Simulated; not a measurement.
**GaCu$_{3}$: reading a single point**

```yaml
crystal:
  lattice:
    - [4.16964, 0.00000, 0.00000]
    - [-2.08482, 3.61101, 0.00000]
    - [0.00000, 0.00000, 7.32233]
  atoms:
    - { symbol: Cu, position: [0.00000, 0.00000, 0.20000] }
    - { symbol: Cu, position: [0.00000, 0.00000, 0.80000] }
    - { symbol: Ga, position: [0.33330, 0.66670, 0.29000] }
    - { symbol: Ga, position: [0.66670, 0.33330, 0.71000] }
    - { symbol: Cu, position: [0.33330, 0.66670, 0.58000] }
    - { symbol: Cu, position: [0.66670, 0.33330, 0.42000] }
    - { symbol: Cu, position: [0.33330, 0.66670, 0.96000] }
    - { symbol: Cu, position: [0.66670, 0.33330, 0.04000] }
```

Single point with PBE, no spin polarisation. Cutoff 420 eV, PAW datasets, 9×9×5 Γ-centred k mesh, fermi-dirac filling (width 0.1 eV).

**Formation energy.** 0.14 eV an atom against the elements' usual phases (free molecules for gases, crystals otherwise, with no correction for O₂ or N₂), so at this geometry it isn't bound against them. Relaxing would lower it.
**Electronic structure.** It is a metal, with about 2.8 states/eV a cell as the mean within 0.25 eV of the Fermi level, mostly Ga p (42 %), Cu d (28 %) and Cu s (15 %).
**Forces.** The largest is on Cu5 (and as large on other atoms): 3.00 eV/Å, components (0.00, 0.00, 3.00). It makes 180° with the line to a nearest neighbour, Ga3 at 2.12 Å, pointing away from it.
**Stress.** The pressure is 2.2 GPa (compression positive), so with the atoms held at these fractions the cell would first expand; the forces are large, so a full relaxation may end otherwise. The principal stresses -3.2, -3.2, 13.0 GPa differ, so its shape would change too.
**Charges.** Bader charges in e: Ga +0.17, Cu -0.06. In the mean Ga gives up most and Cu takes most.
**Contacts.** Ga–Cu at 2.12 Å: least valence density 0.60 e/Å³ and ELF 0.33 there. Cu–Cu at 2.48 Å: least valence density 0.30 e/Å³ and ELF 0.22 there. These are pseudo-fields; inside the PAW spheres they differ from the all-electron ones.

Origin: a known structure type with other elements, at an estimated volume, so it need not be a known compound. Caveats: atoms or cell far from equilibrium.

Cost: the run behind this (8 atoms in its input) took 2.1 min on one thread (processor not recorded). The program was a development build.
